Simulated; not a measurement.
## Kick test of a cell of BeH2

The cell was found from a structure generator's guess, not taken from experiment.

Theory: DFT PBE, scalar-relativistic, plane waves, PAW. Cutoff 420 eV; k points 6×6×6 on the computed 18-atom cell (Γ-centred); Gaussian smearing, width 0.02 eV; no spin polarisation.

The cell below (18 atoms, space group P6_122 (No. 178)) is relaxed within its symmetry.

```xyz
18
Lattice="6.8927 0.0000 0.0000 -3.4463 5.9692 0.0000 0.0000 0.0000 4.2423" Properties=species:S:1:pos:R:3 pbc="T T T"
Be    2.1039    3.6440    0.7070
Be    2.6849    0.0000    2.1211
Be   -1.3424    2.3252    3.5352
Be   -2.1039    3.6440    1.4141
Be    1.3424    2.3252    2.8282
Be    4.2078    0.0000    0.0000
H     3.4463    3.9241    1.0606
H     2.2015    2.7084    3.8888
H     1.2448    3.2608    1.7676
H     1.6752    4.9467    0.3535
H    -1.6752    4.9467    1.7676
H     1.7712    1.0226    2.4747
H     3.4463    0.5524    1.0606
H     0.0000    5.4169    3.1817
H     4.6911    2.7084    2.4747
H    -1.2448    3.2608    0.3535
H     0.0000    2.0451    3.1817
H     5.1215    1.0226    3.8888
```

For the test it was strained at random (σ = 1.5 % a component), the atoms were moved at random (σ = 0.05 Å), and all was relaxed again on a coarse 4×3×3 mesh (in the run’s order of axes) with 0.10 eV smearing, with no symmetry imposed.

Question: Is the structure stable against such a distortion?

Answer: It doesn't return. The energy falls by 12 meV/atom on that mesh, the volume changes by -10.2 %, and the end has space group P2_1 (No. 4) at a loose tolerance. Relaxed again on a 4×6×4 mesh with 0.02 eV smearing, the new structure lies 12 meV/atom below the first (mesh in the axes of the run's cell; the cell below is made exact in the group named). Space group P2_1 (No. 4), monoclinic, a = 6.563 Å, b = 4.033 Å, c = 6.714 Å, β = 118.5°. Be on its first site has 4 H at 1.42–1.43 Å; Be on its second site is surrounded by 4 H at 1.42–1.43 Å; Be on its third site is surrounded by 4 H at 1.43 Å; H on its first site has 2 Be at 1.43 Å; 5 more sites not described.

```
Be H
1.0
     6.56250    0.00000    0.00000
     0.00000    4.03258    0.00000
    -3.20333    0.00000    5.90063
Be H
6 12
Direct
  0.49936 0.67014 0.88559
  0.89274 0.95568 0.50453
  0.10839 0.37800 0.11499
  0.89161 0.87800 0.88501
  0.50064 0.17014 0.11441
  0.10726 0.45568 0.49547
  0.65978 0.76746 0.80933
  0.61125 0.44323 0.06959
  0.38875 0.94323 0.93041
  0.32774 0.50705 0.68868
  0.87861 0.06747 0.69885
  0.67226 0.00705 0.31132
  0.91484 0.60194 0.50603
  0.08516 0.10194 0.49397
  0.94970 0.10883 0.06556
  0.05030 0.60883 0.93444
  0.34022 0.26746 0.19067
  0.12139 0.56747 0.30115
```

Wall-clock times with 18 atoms in the input, where recorded: PBE single point, 3.6 s; PBE cell relaxation (3 runs), 58 s to 2.8 min each. They ran on one thread of Arm Neoverse V1. Launch command: `dft run input.yaml --threads 1 --pin off --max-ram 2560MiB --backend cpu --events-out ev --progress --plain --runs-dir out`. The times give a sense of scale, and aren't a controlled comparison. The hosts were shared, and the program was a development build.
